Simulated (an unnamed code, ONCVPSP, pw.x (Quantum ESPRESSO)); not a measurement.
## From atom to crystal: ONCV potential for iridium

```json
{
  "Element": "Ir",
  "Generator": "ONCVPSP 4.0.1.1 (patched build)",
  "Type": "optimised norm-conserving Vanderbilt (ONCV)",
  "Functional": "LDA (Perdew-Wang 92)",
  "Relativity": "scalar-relativistic",
  "Frozen core": "[Kr] 4d10 4f14",
  "Valence charge": "17",
  "Reference configuration": "5s2 5p6 5d7 6s2",
  "Partial waves": "5s+6s: rc 1.40 bohr, ncon 4, nbas 8, qcut 7.2 1/bohr, 2 projectors; 5p: rc 1.95 bohr, ncon 3, nbas 7, qcut 8.4 1/bohr, 2 projectors, debl 1.6 Ha; 5d: rc 1.50 bohr, ncon 4, nbas 8, qcut 6.1 1/bohr, 2 projectors, debl 2 Ha",
  "Local potential": "polynomial inside 1.25 bohr (lpopt 4, dvloc0 6 Ha)",
  "Core correction": "none"
}
```

In the p channel the program set the typed energies aside and used -2.018, 0.250 Ha.

Atomic tests: cutoffs needed: 24 Ha and 61 Ha (the cutoffs (Ha) at which the residual kinetic energy of the hardest occupied pseudo-wave falls to 1 and 0.1 mHa per electron); ghost test: no bound ghost flagged; no localised positive-energy state flagged; largest excitation error: -15 meV (all-electron minus pseudo) for 5s2 5p6 5d6 6s0, out of 4 test configurations.

Crystal test: fcc Ir in pw.x 7.5, no spin, 15³ k-points, Fermi–Dirac smearing 0.01 Ry, cutoffs 140/560 Ry. The reference is all-electron LAPW (unnamed code) with the same functional, mesh and smearing; V0 and B0 come from Birch–Murnaghan fits to the pressures at five volumes. Errors are pseudo minus all-electron; Δ is the rms difference of the E(V) curves that follow from these fits, minima aligned, over ±6 % about the mean V0. Mesh and smearing are coarse, so the numbers serve the comparison and aren't converged zero-temperature values; the lattice is a test structure that the element need not adopt.

All-electron: a0 = 3.812 Å (V0 = 13.85 Å³/atom), B0 = 402.4 GPa.

Task: How far does the potential miss the all-electron equation of state?

Result: mean pressure error (GPa): -2.55; a0 (Å): 3.804; a0 error (%): -0.21; B0 error (%): +0.5; Δ (meV/atom): 7.9.

```
V (Å³/atom)  P all-electron (GPa)  P pseudo (GPa)
     13.203                 21.62           18.50
     13.551                  9.22            6.42
     13.898                 -1.45           -3.97
     14.245                -10.62          -12.89
     14.593                -18.49          -20.54
```

Task: At the middle volume, how do free energy and pressure move when the wave cutoff is lowered (ecutrho kept at four times it)?

Result:

```
cutoff (Ry)  shift of F (meV/atom)  shift of P (GPa)
         63                  +19.5             -0.40
         84                   +8.4             -0.01
        112                   +2.1             -0.16
```

The run at the middle volume (120 k-points, 7 iterations) took about 1.7 min on one core of a shared host (Neoverse-N1, 64 threads, 124 GiB, load 59).
